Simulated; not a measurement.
Run, EuF2

input.yaml

```yaml
crystal:
  lattice:
    - [0.0, 2.90816676, 2.90816676]
    - [2.90816676, 0.0, 2.90816676]
    - [2.90816676, 2.90816676, 0.0]
  atoms:
    - { symbol: Eu, position: [0.0, 0.0, 0.0], spin: 7.0 }
    - { symbol: F, position: [0.25, 0.25, 0.25] }
    - { symbol: F, position: [0.75, 0.75, 0.75] }
kpoints:
  mp_grid: { grid: [7, 7, 7], shift: [0, 0, 0] }
  band_path:
    path:
      - [0.0, 0.0, 0.0]
      - [0.5, 0.0, 0.5]
      - [0.625, 0.25, 0.625]
      - [0.375, 0.375, 0.75]
      - [0.0, 0.0, 0.0]
      - [0.5, 0.5, 0.5]
      - [0.5, 0.25, 0.75]
      - [0.5, 0.0, 0.5]
    npoints: 8
magnetization:
  spin_polarized: true
scf:
  occupations: { method: fermi_dirac, width: 0.0151 }
  lower_state_search: "off"
  max_iter: 200
hamiltonian:
  pseudopotentials: { kind: paw }
  xc: pbe
  hubbard:
    projectors: all-electron-ortho-atomic
    sites: [{ species: Eu, l: f, u_eff: 6.94 }]
basis:
  ecutwfc: 420
  fft_grid_basis: typed
output:
  forces: true
  stress: true
  eigenvalues: true
  bader: true
  populations: true
  elf: true
  write_potential: true
  volumetric_format: npy
  dos:
    e_range: [-12, 8]
    de: 0.05
    projected: { site_lists: { Eu: [Eu], F: [F] } }
checkpoint:
  read: saved_state
```

The run starts from an earlier solution of this cell. Magnetic state (reached from a saved solution, and it need not be the lowest): Eu1 up.

Excerpt of what it printed:

```
Eu: projections on atomic orbitals take those of the free atom [Kr 4d10] 4f7 5s2 5p6 5d0 6s2, of charge +0.00 (hamiltonian.pseudopotentials.projection_atoms); the dataset's partial waves leave at most 1.0e-3 of an orbital's norm unspanned inside its sphere
F: projections on atomic orbitals take those of the free atom [He] 2s2 2p5, of charge +0.00 (hamiltonian.pseudopotentials.projection_atoms); the dataset's partial waves leave at most 1.6e-8 of an orbital's norm unspanned inside its sphere
Pseudopotentials: kind: paw
Pseudopotential: Eu, paw, valence charge 17, recommended cutoff 420 eV (normal), Eu.paw
Pseudopotential: F, paw, valence charge 7, recommended cutoff 420 eV (normal), F.paw
Functional definition: PBE
  exchange = pbe_x(kappa = kappa, mu = beta*pi^2/3)
  correlation = pbe_c(beta = beta)
Crystal: 3 atoms, lattice volume = 49.191 Å³
Basis set: ecut = 420 eV, 941 PW (Γ), exchange–correlation on 60×60×60 points (8 copies of the dense FFT grid, shifted against one another)
Bands: 23, of which v1, the nominal top of the filled ones, is band 16 counted from 1 (15 counted from 0)
Symmetry: 48 space group operations
Space group: Fm-3m (ITA 225), of the structure as read, at distance tolerance 3.7e-5 Å
Magnetic group: BNS 225.116 (UNI 1618), of the structure as read, at distance tolerance 3.7e-5 Å
k-points: 20 of 343
Initial density: read from a saved state, or passed on in memory by an earlier SCF of this step, an earlier step, the calling program or the single point that the run made first
Starting moments: Σ|m| = 7 μB on 1 of 3 sites; this step starts from the density that it was given
Functional: x = pbe(κ = 0.804, μ = 0.2195), c = pbe(β = 0.0667)
Magnetization: 7.0000 μB (19.0000 up, 12.0000 down)
Absolute magnetization: 7.0594 μB (∫|ρ↑−ρ↓|, with the PAW one-centre terms)
Spin contamination: 0.0052 ħ² per cell (⟨S²⟩ above its minimum at these occupations)
Per-site moments (μB) at R_I (Å): [(6.7714, 1.0389), (-0.0051, 1.0389), (-0.0051, 1.0389)]
Free energy (F): -10388.8040 eV
Harris-Foulkes:  -10388.8040 eV  (|F-HF|=6.36e-8)
Internal energy: -10388.8040 eV  (E = F + TS)
E sigma→0 (E₀):  -10388.8040 eV
Fermi energy:    9.9912 eV
--- Per-component energies (eV) ---
  E_band       = -55.8806
  E_kinetic    = 764.1383
  E_local      = -3045.7388  (includes V_loc(G=0)·N_el)
  E_nonlocal   = 631.8638
  E_hartree    = 1194.3480
  E_xc         = -337.1598
  E_vxc        = -407.8571  (∫ρ·V_xc dr)
  E_hubbard    = 0.0886  (on-site DFT+U / exact-exchange correction)
  E_vhub       = -24.1547  (the Hubbard potential's part of the band-sum identity)
  E_paw        = -6795.2419  (= ΣΔE_a)
  E_vpaw       = -362.8179  (= ΣTr[D̂ρ^β])
  E_aug_tail   = 0.0042  (compensation charges beyond the density's cutoff)
  E_ewald      = -2801.1064
  E_smearing   =  0.0000  (= −TS)
--- Stress (GPa, compression-positive) ---
        3.4690       0.0000       0.0000
        0.0000       3.4690       0.0000
        0.0000       0.0000       3.4690
  P = ⅓ Tr σ = 3.4690 GPa (34.690 kbar)
--- Löwdin populations: 3 sites ---
  site symbol       q [e]    m [muB]
     0     Eu     16.1365     7.0105
     1      F      7.4109    -0.0075
     2      F      7.4109    -0.0075
  spilling = 0.0013 (of n_electrons = 31.0000)
--- Bader charges: 3 sites ---
  site symbol  charge [e]  shift [e]    m [muB]
     0     Eu      1.6656     0.0000     6.9623
     1      F     -0.8328     0.0000     0.0188
     2      F     -0.8328     0.0000     0.0188
```

Total energies depend on the potentials used, so only differences within one code and one set of settings carry meaning.

Origin: a known structure type with other elements, at an estimated volume, so it need not be a known compound.

Run time: the run behind this (3 atoms in its input) took 34 s (wall time) on one thread (processor not recorded). The program was a development build.
